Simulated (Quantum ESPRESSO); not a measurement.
**TiTe in Quantum ESPRESSO: the effect of functional**

Crystal: TiTe.

```
Ti Te
1.0
     0.00000    3.31060    3.31060
     3.31060    0.00000    3.31060
     3.31060    3.31060    0.00000
Ti Te
1 1
Direct
  0.00000 0.00000 0.00000
  0.25000 0.25000 0.25000
```

The cell comes from a database or a generator and needn't be the stable form of this composition.

Alike in all runs:

| Property | Result |
| --- | --- |
| Program | Quantum ESPRESSO 7.5 |
| Task | phonons |
| Cutoff | 612 eV |
| Density cutoff | 4898 eV |
| k mesh | 5 × 5 × 5 |
| Occupations | cold, width 0.2 eV |
| Spin | no spin polarisation |

Each run relaxes the cell or the atoms first.

**Question.** One run gave: relaxed volume 29.45 Å³/atom; highest phonon frequency 247 cm⁻¹. Which functional did it use?
A. PBEsol
B. AM05
C. vdW-DF-cx
D. LDA
E. PBE

**Answer.** C.

| functional | potentials or basis | relaxed volume (Å³/atom) | highest phonon frequency (cm⁻¹) |
| --- | --- | --- | --- |
| LDA | GBRV 1.5 LDA | 28.39 | 252 |
| PBE | GBRV 1.5 PBE | 30.48 | 233 |
| PBEsol | GBRV 1.5 PBEsol | 29.19 | 244 |
| BLYP | GBRV 1.5 PBE | 32.22 | 222 |
| RPBE | GBRV 1.5 PBE | 31.36 | 224 |
| AM05 | GBRV 1.5 PBE | 29.38 | 242 |
| vdW-DF-cx | GBRV 1.5 PBE | 29.45 | 247 |

Caveats: the mesh is thin for the phonons of a metal; the volume moved by over 15 % at a fixed basis, so the end points are rough (some runs); the potentials were made for another functional, which shifts forces and pressure (some runs).

Not every run made on this cell is shown here.

Wall time of the runs: LDA phonon run, 4.3 min; PBEsol phonon run, 4.6 min; AM05 phonon run, 4.7 min; PBE phonon run, 4.7 min; RPBE phonon run, 4.8 min; BLYP phonon run, 5.3 min; vdW-DF-cx phonon run, 10 min. They ran on one thread of Arm Neoverse V1. This isn't a like-for-like benchmark. The hosts were shared with other jobs.
